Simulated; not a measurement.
All numbers below come from DFT PBE, scalar-relativistic, plane waves, PAW. Settings: cutoff 420 eV, Γ-centred meshes spaced at most about 0.3 Å⁻¹, and about 0.25 Å⁻¹ or finer for metals (2π included), Gaussian smearing. No spin polarisation.

All energies are static (0 K, no zero-point motion).

Question: Order these relaxed structures of SiAs4 by energy, lowest first, with the energy over the lowest of them.
A.

```xyz
5
Lattice="-2.9904 2.9904 2.9904 2.9904 -2.9904 2.9904 2.9904 2.9904 -2.9904" Properties=species:S:1:pos:R:3 pbc="T T T"
Si    0.0000    0.0000    0.0000
As    1.4952    1.4952    1.4952
As   -1.4952    1.4952    1.4952
As    1.4952    1.4952   -1.4952
As    1.4952   -1.4952    1.4952
```

B.

```xyz
5
Lattice="3.5030 0.0000 0.0000 -1.7515 3.0337 0.0000 0.0000 0.0000 10.3331" Properties=species:S:1:pos:R:3 pbc="T T T"
Si    0.0000    0.0000    0.0000
As    0.0000    2.0225    8.7885
As    0.0000    2.0225    4.4510
As    1.7515    1.0112    1.5445
As    1.7515    1.0112    5.8821
```

Answer: B (0 meV/atom), A (240 meV/atom). Forms: B P-3m1; A Im-3m. Counting As atoms around Si (those within 1.25 times the shortest such distance or 1.15 times the sum of covalent radii, 1.27 where that leaves under three): B has Si 6; A has Si 8. B holds As–As nets (shortest 2.48 Å); in A the shortest As–As distance is 2.99 Å. Both come from invented guesses. Even the lowest of the cells shown lies +0.22 eV/atom against the elements.

Weakly bound directions are ill-defined at this level, which has no dispersion term (P-3m1), and this can change margins and order among such cells. Cells relaxed within their symmetry can be saddle points. Some structure types and database cells were kept out of the candidates from the start, so a known form may be missing.
